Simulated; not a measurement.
Be started in the widest void in zincblende GaN, 65 atoms, charge +2

All numbers come from an electronic-structure code (PAW, plane waves, no spin–orbit coupling) at the single k point (¼, ¼, ¼) without its symmetry partners. The atoms were relaxed with PBEsol in a fixed cell; other functionals are single points on those atoms unless said otherwise. The valence top and gap of the host come from its small cell on a dense mesh, with the band extrema sought between the mesh points, lined up by the mean potential, PBEsol gap 1.70 eV, HSE06 gap 3.00 eV. The charge correction uses an assumed dielectric constant of 9.7.

Cell: a = 8.996 Å, b = 8.996 Å, c = 8.996 Å, α = 90.00°, β = 90.00°, γ = 90.00°.

Nearest atoms after relaxation, from the placed atom (for vacancies from the middle of the vacant sites): N at 1.80 Å, N at 1.80 Å, N at 1.80 Å, N at 1.81 Å, Ga at 2.39 Å, Ga at 2.39 Å, Ga at 2.39 Å, Ga at 2.40 Å.

Chemical potentials μ are those of reference phases of the elements at zero temperature by the same functional (the usual solids, diamond for C, grey Sn, and the molecules H2, N2, O2, F2, Cl2, Br2 and S8).

| functional | E(defect) − E(host) − Σ nμ + q·E_VBM (eV) | monopole (eV) | alignment (eV) | formation energy at E_F = VBM (eV) | moment (μB) | wall time, shared host |
| --- | --- | --- | --- | --- | --- | --- |
| PBEsol | -2.23 | 0.94 | 0.10 | -1.19 | 0 (no spin) | 3.8 min on 8 threads of Neoverse-V1 (relaxation) |
| HSE06 | -3.64 | 0.94 | 0.11 | -2.59 | 0 (no spin) | 6.3 min on 8 threads of Neoverse-V1 |

(1) How does the monopole term follow by hand for this cubic cell?

HSE06 one-electron levels near the gap (the ten most localised at most), from the host's valence top, not corrected for the charge's images:

```
level (eV)  spin  filling  atoms sharing it  element of the atom with most weight
     -0.18  both     2.00              41.2                                spread
     -0.18  both     2.00              41.2                                spread
```

All elements are taken at their own reference at once; growth conditions shift these energies, within the limits that competing phases set.

One k point and a cell of this size can leave errors of several tenths of an eV in such numbers.

Results:

(1) q²·α·e²/(4πε₀)/(2εL) with the Madelung constant α = 2.837 and e²/4πε₀ = 14.40 eV·Å: 4 × 2.837 × 14.40 / (2 × 9.7 × 8.996) = 0.94 eV.
